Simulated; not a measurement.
Method: DFT PBE, scalar-relativistic, plane waves, PAW. Settings: cutoff 420 eV, Γ-centred meshes spaced at most about 0.3 Å⁻¹, and about 0.25 Å⁻¹ or finer for metals (2π included), Gaussian smearing. Spin is collinear.

Temperature and zero-point effects are left out.

Two forms of Co3Si4Ru were relaxed alike.

A. (parallel moments up to 0.7 μB)

```
CELL_PARAMETERS angstrom
-2.83953 2.83953 2.83953
2.83953 -2.83953 2.83953
2.83953 2.83953 -2.83953
ATOMIC_POSITIONS crystal
Si 0.00000 0.50000 0.00000
Si 0.50000 0.50000 0.50000
Si 0.00000 0.00000 0.50000
Si 0.50000 0.00000 0.00000
Co 0.50000 0.00000 0.50000
Co 0.50000 0.50000 0.00000
Co 0.00000 0.50000 0.50000
Ru 0.00000 0.00000 0.00000
```

B. (parallel moments up to 0.4 μB)

```
CELL_PARAMETERS angstrom
5.55898 0.00000 0.00000
0.00000 5.55898 0.00000
0.00000 0.00000 2.92887
ATOMIC_POSITIONS crystal
Si 0.25919 0.25919 0.50000
Si 0.25919 0.74081 0.50000
Si 0.74081 0.25919 0.50000
Si 0.74081 0.74081 0.50000
Ru 0.00000 0.00000 0.00000
Co 0.00000 0.50000 0.00000
Co 0.50000 0.00000 0.00000
Co 0.50000 0.50000 0.00000
```

Question: Which arrangement of the elements on these sites is preferred, and by what margin?

Answer: B is lower, by 29 meV/atom. The two share one framework of sites and differ in which element sits where. A has space group Im-3m (No. 229), 11.4 Å³/atom and no gap on its mesh; B has space group P4/mmm (No. 123), 11.3 Å³/atom and no gap. Counting Si atoms around Co and Ru (those within 1.25 times the shortest such distance or 1.15 times the sum of covalent radii, 1.27 where that leaves under three), A and B both have Co 8, Ru 8. In A, Si is surrounded by 2 Ru at 2.46 Å, 6 Co at 2.46 Å and 6 Si at 2.84 Å; around Co lie 8 Si at 2.46 Å, 2 Ru at 2.84 Å and 4 Co at 2.84 Å; around Ru lie 8 Si at 2.46 Å and 6 Co at 2.84 Å. In B, around Si lie 6 Co at 2.39–2.45 Å, 2 Ru at 2.51 Å, 2 Si at 2.68 Å and 4 Si at 2.88–2.93 Å; Ru is surrounded by 8 Si at 2.51 Å, 4 Co at 2.78 Å and 2 Ru at 2.93 Å; around Co on a site of symmetry mmm lie 8 Si at 2.45 Å, 2 Ru at 2.78 Å and 4 Co at 2.78–2.93 Å; 1 more site not described. Both come from invented guesses. The lowest form computed isn't among them: it has space group P4/mmm (No. 123), 11.3 Å³/atom and lies 11 meV/atom below the best shown.

For metals, differences of a few meV/atom aren't resolved. Another magnetic order may lie lower. Cells relaxed within their symmetry can be saddle points.
